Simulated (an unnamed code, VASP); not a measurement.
## Two plane-wave programs on Al9N

```xyz
20
Lattice="5.7276 0.0000 0.0000 4.2957 7.4403 0.0000 0.0000 0.0000 17.6765" Properties=species:S:1:pos:R:3 pbc="T T T"
Al    1.4319    0.8267    1.0000
Al    4.2957    0.8267    1.0000
Al    2.8638    3.3068    1.0000
Al    5.7276    3.3068    1.0000
Al    4.2957    5.7869    1.0000
Al    7.1595    5.7869    1.0000
Al   -0.0003    1.6537    3.3926
Al    2.8637    1.6536    3.3914
Al    1.4318    4.1336    3.3927
Al    4.2952    4.1337    3.3927
Al    2.8635    6.6134    3.3933
Al    5.7272    6.6137    3.3930
Al   -0.0012    0.0006    5.7873
Al    2.8636   -0.0002    5.7839
Al    1.4318    2.4808    5.7837
Al    4.2948    2.4809    5.7844
Al    2.8634    4.9602    5.7874
Al    5.7271    4.9605    5.7858
N     3.1376    2.3222    9.7035
N     2.9019    1.3127   10.0785
```

Alike in both runs: functional PBE; k mesh 3 × 2 × 1; occupations fermi-dirac, width 0.05 eV; no spin polarisation.

The unnamed code relaxed the structure, and its values are those at the end. VASP's run is a single point on that final structure, the one shown.

|  | VASP | unnamed code |
| --- | --- | --- |
| version | VASP 6.6.1 | unnamed code |
| potentials or method | VASP PAW PBE potentials, release 64 (Al, N) | scalar-relativistic, plane waves, PAW |
| plane-wave cutoff (eV) | 520 | 420 |
| valence electrons in the cell | 64 | 64 |

|  | VASP | unnamed code | unnamed code less VASP |
| --- | --- | --- | --- |
| rms of the force components (eV/Å) | 0.317 | 0.001 | -0.3156 |

One of these differences is far larger than is usual between the two programs; its cause wasn't traced.

Caveats: the k mesh is coarse (spacing up to 0.42 Å⁻¹), so the values aren't converged; the standard files for N, O and F lose accuracy on very short bonds.

Time and hardware:

|  | unnamed code | VASP |
| --- | --- | --- |
| wall time | 217 s | not given |
| run on | 1 thread | 1 core |
| processor | Arm Neoverse V1 | AMD EPYC 7R43 (Zen 3) |
| launch command | `dft run input.yaml --threads 1 --pin off --max-ram 3072MiB --backend cpu --events-out ev --progress --plain --runs-dir out` | `mpirun -np 1 vasp_std > vasp.out` |

Each run was timed once on a host shared with other jobs, which can slow it. The unnamed code's time covers its whole relaxation, of 18 steps. The unnamed code was a development build. These times show the scale of the cost.
